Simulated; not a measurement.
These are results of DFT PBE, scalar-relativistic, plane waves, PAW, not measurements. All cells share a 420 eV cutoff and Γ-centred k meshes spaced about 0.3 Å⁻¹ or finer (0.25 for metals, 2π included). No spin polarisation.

All energies are static (0 K, no zero-point motion).

Compare these two cells of Ge₂SbO₄, each relaxed at this level.

A.

Space group C2/m (No. 12). a = 14.326 Å, b = 3.245 Å, c = 4.888 Å, α = 90.00°, β = 102.69°, γ = 90.00°
| atom | site | symmetry | x | y | z |
| --- | --- | --- | --- | --- | --- |
| Ge | 4i | m | 0.3340 | 0.0000 | 0.3935 |
| Sb | 2a | 2/m | 0.0000 | 0.0000 | 0.0000 |
| O | 4i | m | 0.4235 | 0.0000 | 0.7469 |
| O | 4i | m | 0.1116 | 0.0000 | 0.7588 |

B.

Space group Cm (No. 8). a = 12.212 Å, b = 2.948 Å, c = 6.017 Å, α = 90.00°, β = 111.08°, γ = 90.00°
| atom | site | symmetry | x | y | z |
| --- | --- | --- | --- | --- | --- |
| Ge | 2a | m | 0.7141 | 0.0000 | 0.7870 |
| Ge | 2a | m | 0.9942 | 0.0000 | 0.9785 |
| Sb | 2a | m | 0.7921 | 0.5000 | 0.4281 |
| O | 2a | m | 0.6427 | 0.5000 | 0.8778 |
| O | 2a | m | 0.8543 | 0.0000 | 0.0331 |
| O | 2a | m | 0.9402 | 0.5000 | 0.7274 |
| O | 2a | m | 0.5624 | 0.0000 | 0.1680 |

Question: Which form is favoured at zero pressure, and by what margin per atom?

Answer: B is lower, by 7 meV/atom. A has space group C2/m (No. 12), 15.8 Å³/atom and no gap on its mesh; B has space group Cm (No. 8), 14.4 Å³/atom and no gap. Counting O atoms around Ge and Sb (those within 1.25 times the shortest such distance or 1.15 times the sum of covalent radii, 1.27 where that leaves under three; a plus sign parts nearer from farther groups; a slash parts the counts of unlike sites), A has Ge 3, Sb 6 and B has Ge 3/3+3, Sb 1. B holds Sb–Sb chains (shortest 2.95 Å); in A the shortest Sb–Sb distance is 3.25 Å, near bonding range too. Both come from trial cells of a structure search, whose lowest cell (P-3m1, 17.5 Å³/atom) lies 47 meV/atom below the lower of the two.

The k mesh leaves some 4 meV/atom of noise in the energy of each metallic cell. No dispersion correction is applied, so the spacing and binding between layers, chains or molecules are poorly described (C2/m, Cm), and this can change margins and order among such cells. Spin–orbit coupling, which can matter for Sb, is left out. In C2/m, Cm an odd number of electrons in the primitive cell allows no gap without spin; a larger cell or a magnetic state could open one. Cells relaxed within their symmetry can be saddle points. Some types were kept out of the candidates beforehand, so the set may lack a known form.

Run times: 3 of the runs behind this (PBE cell relaxation; inputs of 7 atoms) took 39 s to 16 min of wall time each, on 1 to 4 threads of Intel Xeon at 2.5 GHz (Skylake/Cascade Lake). Launch command of the longest: `dft run input.yaml --threads 1 --pin off --max-ram 2560MiB --backend cpu --events-out ev --progress --plain --runs-dir out`. The hosts were shared, so the times are rough. The program was a development build.
